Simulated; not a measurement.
# Structure search for BaY

Computed with an electronic-structure code, DFT PBE, scalar-relativistic, plane waves, PAW. Settings: cutoff 420 eV, Γ-centred meshes spaced at most about 0.3 Å⁻¹, and about 0.25 Å⁻¹ or finer for metals (2π included), Gaussian smearing. No spin polarisation.

The zero of energy is the elements' standard structures at the same level; no fitted shifts are applied.

These are static total energies at zero pressure. The comparison covers the computed candidates alone.

Invented guesses were relaxed alike, and ends that match in structure were merged. ΔE counts from the first row. Coordination counts all near atoms (those within 1.25 times the shortest distance at each site; a plus sign parts nearer from farther groups). The ends were matched against large subsets of the Crystallography Open Database and the Materials Project, so a missing match doesn't prove that a structure is unreported.

```json
{"#": "1", "reached from": "CrB type (Cmcm)", "type and space group": "Cmcm (No. 63)", "atoms": "4", "Å³/atom": "43.7", "coordination": "Ba 13, Y 2+9", "ΔE (meV/atom)": "0", "gap on mesh (eV)": "0.00", "in databases": "no match"}
{"#": "2", "reached from": "NaTl (B32) type (Fd-3m)", "type and space group": "NaTl (B32), Fd-3m (No. 227)", "atoms": "4", "Å³/atom": "43.1", "coordination": "Ba 8+6, Y 8+6", "ΔE (meV/atom)": "18", "gap on mesh (eV)": "0.00", "in databases": "no match"}
{"#": "3", "reached from": "caesium chloride type (Pm-3m)", "type and space group": "caesium chloride, Pm-3m (No. 221)", "atoms": "2", "Å³/atom": "43.2", "coordination": "Ba 8+6, Y 8+6", "ΔE (meV/atom)": "66", "gap on mesh (eV)": "0.00", "in databases": "no match"}
```

The lowest: Space group Cmcm (No. 63), orthorhombic, a = 3.838 Å, b = 14.903 Å, c = 6.108 Å. Around Ba lie 2 Ba at 3.84 Å, 7 Y at 3.90–4.06 Å and 4 Ba at 4.29 Å; around Y lie 2 Y at 3.47 Å, 2 Y at 3.84 Å and 7 Ba at 3.90–4.06 Å. Its energy over the elements is +0.27 eV/atom. The separate elements lie lower, so it is unstable against them. An observed structure of this formula, if there is one, may be missing.

```cif
data_structure
_symmetry_space_group_name_H-M 'Cmcm'
_symmetry_Int_Tables_number 63
_cell_length_a 3.8382
_cell_length_b 14.9025
_cell_length_c 6.1077
_cell_angle_alpha 90.000
_cell_angle_beta 90.000
_cell_angle_gamma 90.000
_cell_volume 349.35
loop_
_atom_site_label
_atom_site_type_symbol
_atom_site_symmetry_multiplicity
_atom_site_Wyckoff_symbol
_atom_site_fract_x
_atom_site_fract_y
_atom_site_fract_z
_atom_site_occupancy
Ba1 Ba 4 c 0.50000 0.67211 0.75000 1
Y1 Y 4 c 0.50000 0.94447 0.75000 1
```

The second: Space group Fd-3m (No. 227), cubic, a = 8.835 Å. Around Ba lie 4 Ba at 3.83 Å, 4 Y at 3.83 Å and 6 Y at 4.42 Å; around Y lie 4 Ba at 3.83 Å, 4 Y at 3.83 Å and 6 Ba at 4.42 Å. Counting all near atoms, the first has Ba 13, Y 2+9 and the second has Ba 8+6, Y 8+6. Cells relaxed within their symmetry can be saddle points.

Space group Fd-3m:1 (No. 227). a = 8.835 Å, b = 8.835 Å, c = 8.835 Å, α = 90.00°, β = 90.00°, γ = 90.00°
```json
{"atom": "Ba", "site": "8a", "symmetry": "-43m", "x": "0.5000", "y": "0.0000", "z": "0.5000"}
{"atom": "Y", "site": "8b", "symmetry": "-43m", "x": "0.0000", "y": "0.0000", "z": "0.5000"}
```

Some candidate types were left out of the draw beforehand, so a known form may be missing.
